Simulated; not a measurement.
## TiP under changes of volume

One of the cells (21.376 Å³/atom); the others are scaled copies at fixed shape and fractional positions:

```xyz
2
Lattice="0.0000 2.7753 2.7753 2.7753 0.0000 2.7753 2.7753 2.7753 0.0000" Properties=species:S:1:pos:R:3 pbc="T T T"
Ti    2.7753    2.7753    2.7753
P     1.3877    1.3877    1.3877
```

The cell was built by a generator and needn't be a form met in nature.

| Property | Result |
| --- | --- |
| Program | unnamed code |
| Functional | r2SCANh |
| Potentials or basis | built-in PAW |
| Cutoff | 500 eV (not typed: the program's choice for these potentials) |
| k mesh | 4 × 4 × 4 |
| Occupations | fermi-dirac, width 0.05 eV |
| Spin | no spin polarisation |

```tsv
volume (Å³/atom)	energy over the lowest point (meV/atom)	pressure (GPa)
20.094	16.59	5.4
20.521	5.29	3.0
20.949	0.00	0.9
21.376	?	?
21.804	5.31	-2.8
22.231	14.95	-4.4
22.659	28.60	-5.9
```

Q: What does the run at 21.376 Å³/atom give?

A: Energy over the lowest point 0.18 meV/atom; pressure -1.1 GPa.

Worked out: A Birch-Murnaghan fit of order 3 (a polynomial in V^(-2/3)) to the other rows has its minimum at 21.15 Å³/atom with B0 = V·E''(V) = 97 GPa and B' = 3.9. It gives 0.19 meV/atom at 21.376 Å³/atom, against the run's 0.18, and -dE/dV = -1.0 GPa, against -1.1.

Energies are extrapolated to zero smearing.

Caveats: all runs use coarse meshes; the PAW data sets come from PBE, with cores solved anew for the run's functional, which leaves a small shift of forces and pressure; the thresholds are loose for stress.

Timing: 7 timed runs behind this (r2SCANh single point; inputs of 2 atoms) needed 10 to 11 s of wall time each (median 11 s), on 2 threads of Intel Xeon at 2.7 GHz. Launch command: `dft run input.yaml --threads 2 --pin off --max-ram 5632MiB --backend cpu --events-out ev --progress --plain --runs-dir out`. The hosts were shared with other jobs. The program was a development build.
